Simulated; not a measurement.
## B₆C: from a guess to a relaxed structure

Method: DFT PBE, scalar-relativistic, plane waves, PAW. Cutoff 420 eV, Gaussian smearing, Γ-centred meshes. Cell and atoms relax first on a coarse mesh, the cell is then made exact in the group found at 0.06 to 0.08 Å, and last on a converged mesh; the steps can't lower the symmetry of their start. No spin polarisation.

The guess for B₆C was made by a generator: random cell by space group and Wyckoff sites (P4/mmm, No. 123). The dimensions are guesses.

```yaml
crystal:
  lattice:
    - [3.64680, 0.00000, 0.00000]
    - [0.00000, 3.64680, 0.00000]
    - [0.00000, 0.00000, 5.44085]
  atoms:
    - { symbol: B, position: [0.00000, 0.50000, 0.11893] }
    - { symbol: B, position: [0.50000, 0.00000, 0.11893] }
    - { symbol: B, position: [0.00000, 0.50000, 0.88107] }
    - { symbol: B, position: [0.50000, 0.00000, 0.88107] }
    - { symbol: B, position: [0.00000, 0.00000, 0.12405] }
    - { symbol: B, position: [0.00000, 0.00000, 0.87595] }
    - { symbol: C, position: [0.50000, 0.50000, 0.50000] }
```

Energies over the elements count from the elements' standard structures at the same level, with no fitted energy shifts.

Q: What does it relax into?

A: The symmetry stays P4/mmm (No. 123). The volume per atom shrinks by 33.0 %, from 10.3 to 6.9 Å³. The shortest distance goes from 1.29 Å (B–B) to 1.70 Å (B–B). The ratio c/a of the conventional cell changes by a factor of 1.33. The end is written in a standard setting, so origin, axes and order of atoms can differ from the start's. Conventional cell: a = 2.901 Å, c = 5.761 Å. B on a site of symmetry 2mm is surrounded by 2 B at 1.71 Å and 2 C at 1.84 Å; B on a site of symmetry 4mm has 5 B at 1.70–1.71 Å; around C lie 8 B at 1.84 Å.

```xyz
7
Lattice="2.9014 0.0000 0.0000 0.0000 2.9014 0.0000 0.0000 0.0000 5.7614" Properties=species:S:1:pos:R:3 pbc="T T T"
B     0.0000    1.4507    1.7488
B     1.4507    0.0000    1.7488
B     0.0000    1.4507    4.0126
B     1.4507    0.0000    4.0126
B     0.0000    0.0000    0.8521
B     0.0000    0.0000    4.9093
C     1.4507    1.4507    2.8807
```

Q: How does it come out in energy, and is it a metal?

A: The energy over the elements is +0.56 eV/atom. The gap on the 10×10×6 mesh of the 7-atom cell is 0 eV (a metal).

A positive value: parting into the elements would lower its energy.

The last run used Gaussian smearing of 0.10 eV. The reference form of C is held partly by dispersion forces, which this level lacks. A later test with randomly moved atoms led to a structure 189 meV/atom lower, so this end is a saddle point or a shallow minimum. Another cell of the same search, in P1, lies 189 meV/atom lower, so this cell isn't the stable form at this level.

Cost: 6 of the runs behind this (inputs of 7 atoms; 1 unconverged or failed) lasted 12 s to 5.6 min of wall time each (median 30 s), on one thread of Arm Neoverse N1. For example: PBE single point (2 runs), 12 s each; PBE cell relaxation (3 runs), 19 s to 5.6 min each. Launch command: `dft run input.yaml --threads 1 --pin off --max-ram 2560MiB --backend cpu --events-out ev --progress --plain --runs-dir out`. This isn't a like-for-like benchmark. The hosts were shared, and the program was a development build.
